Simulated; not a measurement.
Relaxing PNO

Computed with an electronic-structure code, DFT PBE, scalar-relativistic, plane waves, PAW. Cutoff 420 eV, Γ-centred k mesh, Gaussian smearing, collinear spin, first started from parallel moments.

The start puts PNO on the sites of a reported EuBrO cell (P4/nmm, No. 129), with P in place of Eu, N in place of Br, at a guessed volume.

```xyz
6
Lattice="3.2855 0.0000 0.0000 0.0000 3.2855 0.0000 0.0000 0.0000 6.7109" Properties=species:S:1:pos:R:3 pbc="T T T"
P     0.0000    1.6428    0.9731
P     1.6428    0.0000    5.7378
N     0.0000    1.6428    4.4292
N     1.6428    0.0000    2.2817
O     0.0000    0.0000    0.0000
O     1.6428    1.6428    0.0000
```

Steps on the 6×6×4 mesh (6 atoms). 10 of 10 steps are shown, and the free energy counts from the last. Trial steps that were taken back and renewals of the plane-wave basis can be among the rows.

```
step  ΔF (meV/atom) V (Å³/atom) P (GPa) largest force component (eV/Å)
   1          289.8        12.07     4.55                           3.313
   2          163.1        11.32    -1.92                           2.650
   3           72.0        10.41    -4.18                           1.063
   4           15.9         9.72    -6.51                           1.306
   5           10.5         9.77    -6.18                           0.420
   6            1.0         9.77    -3.36                           0.249
   7           -2.9         9.77    -0.03                           0.036
   8            0.1         9.77    -0.69                           0.038
   9           -0.4         9.69    -0.18                           0.013
  10            0.0         9.69    -0.23                           0.013
```

A final relaxation ran on a 12×12×6 mesh. The relaxed crystal, P4/nmm (No. 129):

```
P N O
1.0
     3.03600    0.00000    0.00000
     0.00000    3.03600    0.00000
     0.00000    0.00000    6.35313
P N O
2 2 2
Direct
  0.00000 0.50000 0.18706
  0.50000 0.00000 0.81294
  0.00000 0.50000 0.69257
  0.50000 0.00000 0.30743
  0.00000 0.00000 0.00000
  0.50000 0.50000 0.00000
```

```yaml
Volume_per_atom: 9.8 Å³
Density: 3.5 g/cm³
Energy_over_the_elements: 1.15 eV/atom
Gap_on_the_12×12×6_mesh: 0 eV (a metal)
Net_moment_per_atom: 0.24 μB
Largest_site_moment: 0.58 μB
```

The zero of energy is the elements' standard structures at the same level (N₂, O₂ as molecules); no fitted shifts are applied.

The final run used a 12×12×6 mesh on its 6-atom cell and 0.10 eV smearing. The k mesh leaves about 4 meV/atom of noise in metals. No dispersion correction is applied, so the spacing between layers, chains or molecules is poorly fixed, and with it the volume and density.

A structure relaxed within its symmetry needn't be a true minimum.

Cost: 3 runs of about 1 core-minutes in all, on AMD EPYC 9R45 (Zen 5) (shared hosts).